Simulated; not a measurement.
Put SrAl2F6 in P-6m2 (No. 187): Sr on 1a; Al on 1e and 1d; F on 6n. Recipe of this trial structure of SrAl2F6: 6-connected net, bridging atoms on its edges, bridges bent, guests in its cages (guest Sr).

Method: DFT PBE, scalar-relativistic, plane waves, PAW. Cutoff 420 eV, Γ-centred mesh, Gaussian smearing, no spin polarisation.

Energies over the elements count from the elements' standard structures at the same level (F₂ as a molecule), with no fitted energy shifts.

Task: Give the relaxed lattice parameters and positions.

Result:

Space group P-6m2 (No. 187). a = 5.370 Å, b = 5.370 Å, c = 6.129 Å, α = 90.00°, β = 90.00°, γ = 120.00°
| atom | site | symmetry | x | y | z |
| --- | --- | --- | --- | --- | --- |
| Sr | 1a | -6m2 | 0.0000 | 0.0000 | 0.0000 |
| Al | 1e | -6m2 | 0.6667 | 0.3333 | 0.0000 |
| Al | 1d | -6m2 | 0.3333 | 0.6667 | 0.5000 |
| F | 6n | .m. | 0.5127 | 0.0253 | 0.8106 |

Sr is surrounded by 12 F at 2.93 Å and 3 Al at 3.10 Å; Al on its first site is surrounded by 6 F at 1.84 Å and 3 Sr at 3.10 Å; Al on its second site is surrounded by 6 F at 2.53 Å (long contacts); F is surrounded by 1 Al at 1.84 Å, 1 F at 2.32 Å, 2 F at 2.48 Å, 1 Al at 2.53 Å, 2 F at 2.89 Å and 2 Sr at 2.93 Å. Another local minimum with the same sites may exist.

Task: And its energy and gap?

Result: The energy over the elements is −2.743 eV/atom. The gap on the 6×6×6 mesh of the 9-atom cell is 1.99 eV. It lies below the elements, which doesn't yet make it stable against other compounds or structures.

The last run used Gaussian smearing of 0.02 eV. Kohn–Sham gaps at this level usually fall short of measured ones. A structure relaxed within its symmetry needn't be a true minimum.

Wall time of the runs with 9 atoms in the input, where recorded: PBE single point (2 runs), 18 s to 1.9 min each; PBE cell relaxation (2 runs), 2.4 to 7.6 min each. They ran on one thread of Intel Xeon at 2.5 GHz (Skylake/Cascade Lake). Launch command: `dft run input.yaml --threads 1 --pin off --max-ram 2560MiB --backend cpu --events-out ev --progress --plain --runs-dir out`. Each time covers all that its run computed. The hosts were shared, and the program was a development build.
